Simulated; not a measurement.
## A plane-wave run on LaCuSeO

Input file of the program:

```yaml
crystal:
  lattice:
    - [3.915448, 0.032413, 0.058027]
    - [0.032413, 4.059426, 0.021599]
    - [0.125518, 0.046721, 9.18479]
  atoms:
    - { symbol: Cu, position: [0.269456, 0.694288, 0.504672] }
    - { symbol: Cu, position: [0.776195, 0.229392, 0.496741] }
    - { symbol: La, position: [0.27593, 0.175732, 0.135958] }
    - { symbol: La, position: [0.728922, 0.774117, 0.855645] }
    - { symbol: Se, position: [0.29643, 0.279788, 0.649665] }
    - { symbol: Se, position: [0.750023, 0.719584, 0.312937] }
    - { symbol: O, position: [0.209411, 0.783282, 0.971753] }
    - { symbol: O, position: [0.748352, 0.316162, 0.9991] }
kpoints:
  mp_grid: { grid: [5, 5, 2], shift: [0.5, 0.5, 0.0] }
magnetization:
  spin_polarized: true
scf:
  occupations: { method: fermi_dirac }
  lower_state_search: "off"
  max_iter: 200
hamiltonian:
  pseudopotentials: { kind: paw }
  xc: pbe
  hubbard:
    projectors: all-electron-ortho-atomic
    sites: [{ species: Cu, l: d, u: 2.48, j: 0.58 }]
basis:
  ecutwfc: 420
  fft_grid_basis: typed
output:
  forces: true
  stress: true
  eigenvalues: true
  bader: true
  populations: true
  elf: true
  write_potential: true
  volumetric_format: npy
  dos:
    e_range: [-12, 8]
    de: 0.05
    projected: { site_lists: { Cu: [Cu], La: [La], O: [O], Se: [Se] } }
checkpoint:
  read: saved_state
```

Run as

```sh
dft run input.yaml --threads 1 --pin off --max-ram 2560MiB --backend cpu --events-out ev --progress --plain --runs-dir out
```

The run starts from an earlier solution of this cell. The state carries no moments; the state need not be the lowest.

Parts of the output:

```
Cu: projections on atomic orbitals take those of the free atom [Ne] 3s2 3p6 3d10 4s1, of charge +0.00 (hamiltonian.pseudopotentials.projection_atoms); the dataset's partial waves leave at most 2.0e-6 of an orbital's norm unspanned inside its sphere
La: projections on atomic orbitals take those of the free atom [Kr 4d10] 4f0 5s2 5p6 5d1 6s2, of charge +0.00 (hamiltonian.pseudopotentials.projection_atoms); the dataset's partial waves leave at most 1.9e-5 of an orbital's norm unspanned inside its sphere
Se: projections on atomic orbitals take those of the free atom [Ar] 3d10 4s2 4p4, of charge +0.00 (hamiltonian.pseudopotentials.projection_atoms); the dataset's partial waves leave at most 2.3e-6 of an orbital's norm unspanned inside its sphere
O: projections on atomic orbitals take those of the free atom [He] 2s2 2p4, of charge +0.00 (hamiltonian.pseudopotentials.projection_atoms); the dataset's partial waves leave at most 1.9e-8 of an orbital's norm unspanned inside its sphere
Pseudopotentials: kind: paw
Pseudopotential: Cu, paw, valence charge 19, recommended cutoff 420 eV (normal), Cu.paw
Pseudopotential: La, paw, valence charge 11, recommended cutoff 420 eV (normal), La.paw
Pseudopotential: Se, paw, valence charge 16, recommended cutoff 420 eV (normal), Se.paw
Pseudopotential: O, paw, valence charge 6, recommended cutoff 420 eV (normal), O.paw
Functional definition: PBE
  exchange = pbe_x(kappa = kappa, mu = beta*pi^2/3)
  correlation = pbe_c(beta = beta)
Crystal: 8 atoms, lattice volume = 145.944 Å³
Basis set: ecut = 420 eV, 2867 PW (Γ), exchange–correlation on 54×60×128 points (8 copies of the dense FFT grid, shifted against one another)
Bands: 63, of which v1, the nominal top of the filled ones, is band 52 counted from 1 (51 counted from 0)
Symmetry: 1 space group operations
Space group: P1 (ITA 1), of the structure as read, at distance tolerance 5.3e-5 Å
k-points: 26 of 50 (time reversal used)
Initial density: read from a saved state, or passed on in memory by an earlier SCF of this step, an earlier step, the calling program or the single point that the run made first
Functional: x = pbe(κ = 0.804, μ = 0.2195), c = pbe(β = 0.0667)
SCF iter   1: F=—  Δρ=1.94e-3  dr2=6.77e-3  dr2_m=0.00e0  M=0.000 μB ∫|m|=0.000 μB
SCF iter   2: F=—  Δρ=1.38e-3  dr2=2.41e-3  dr2_m=0.00e0  M=0.000 μB ∫|m|=0.000 μB
SCF iter   3: F=—  Δρ=6.29e-4  dr2=9.56e-4  dr2_m=0.00e0  M=0.000 μB ∫|m|=0.000 μB
SCF iter   4: F=—  Δρ=7.11e-5  dr2=3.05e-5  dr2_m=0.00e0  M=0.000 μB ∫|m|=0.000 μB
SCF iter   5: F=—  Δρ=2.85e-5  dr2=4.82e-6  dr2_m=0.00e0  M=0.000 μB ∫|m|=0.000 μB
SCF iter   6: F=—  Δρ=1.16e-5  dr2=7.46e-7  dr2_m=0.00e0  M=0.000 μB ∫|m|=0.000 μB
SCF iter   7: F=—  Δρ=1.10e-5  dr2=4.71e-7  dr2_m=0.00e0  M=0.000 μB ∫|m|=0.000 μB
SCF iter   8: F=—  Δρ=1.05e-5  dr2=3.90e-7  dr2_m=0.00e0  M=0.000 μB ∫|m|=0.000 μB
SCF iter   9: F=-37832.9713 eV  Δρ=2.28e-6  dr2=2.31e-8  dr2_m=0.00e0  M=0.000 μB ∫|m|=0.000 μB
Magnetization: 0.0000 μB (52.0000 up, 52.0000 down)
Absolute magnetization: 0.0000 μB (∫|ρ↑−ρ↓|)
Spin contamination: 0.0000 ħ² per cell (⟨S²⟩ above its minimum at these occupations)
Per-site moments (μB) at R_I (Å): [(0.0, 0.8820), (0.0, 0.9575), (0.0, 0.9194), (0.0, 0.9035), (0.0, 0.8820), (0.0, 1.0490), (0.0, 0.9035), (0.0, 0.9359)]
Free energy (F): -37832.9713 eV
Harris-Foulkes:  -37832.9713 eV  (|F-HF|=1.52e-8)
Internal energy: -37832.9713 eV  (E = F + TS)
E sigma→0 (E₀):  -37832.9713 eV
Entropy (-TS):    0.0000 eV (-0.003 meV/atom)
Fermi energy:    12.5241 eV
--- Per-component energies (eV) ---
  E_band       = -1570.1848
  E_kinetic    = 1583.6451
  E_local      = -19933.1912  (includes V_loc(G=0)·N_el)
  E_nonlocal   = -98.8180
  E_hartree    = 9257.1514
  E_xc         = -816.5563
  E_vxc        = -914.7058  (∫ρ·V_xc dr)
  E_hubbard    = 0.2787  (on-site DFT+U / exact-exchange correction)
  E_vhub       = -18.1590  (the Hubbard potential's part of the band-sum identity)
  E_paw        = -18319.4181  (= ΣΔE_a)
  E_vpaw       = -703.2577  (= ΣTr[D̂ρ^β])
  E_aug_tail   = 0.0043  (compensation charges beyond the density's cutoff)
  E_ewald      = -9506.0672
  E_smearing   =  0.0000  (= −TS)
--- Forces (eV/Å), atoms counted from 1 ---
  atom   1  Cu    -0.2149     2.0545    -1.5400
  atom   2  Cu     0.5687    -0.2986    -0.5426
  atom   3  La    -1.0112     1.8525     0.3484
  atom   4  La     0.2153     0.0414    -1.3979
  atom   5  Se    -0.8151    -2.0196     1.8739
  atom   6  Se     0.3353     0.1407     0.3131
  atom   7  O      1.1941    -0.0309     0.8258
  atom   8  O     -0.2723    -1.7399     0.1193
--- Stress (GPa, compression-positive) ---
        8.8334      -0.9415      -2.6627
       -0.9415       5.8113      -1.7485
       -2.6627      -1.7485       4.9552
  P = ⅓ Tr σ = 6.5333 GPa (65.333 kbar)
--- Löwdin populations: 8 sites ---
  site symbol       q [e]    m [muB]
     0     Cu     18.4731     0.0000
     1     Cu     18.4792     0.0000
     2     La     10.3035     0.0000
     3     La     10.3103     0.0000
     4     Se     16.5789     0.0000
     5     Se     16.5560     0.0000
     6      O      6.4291     0.0000
     7      O      6.4958     0.0000
  spilling = 0.0036 (of n_electrons = 104.0000)
```

Origin: a strained cell with displaced atoms, so it need not be a known compound. Caveats: the input typed no starting moments; atoms or cell far from equilibrium.

Run time, from a saved density: 77 s on 1 thread of Intel(R) Xeon(R) 6975P-C (Granite Rapids) (shared host), peak memory 0.82 GiB.
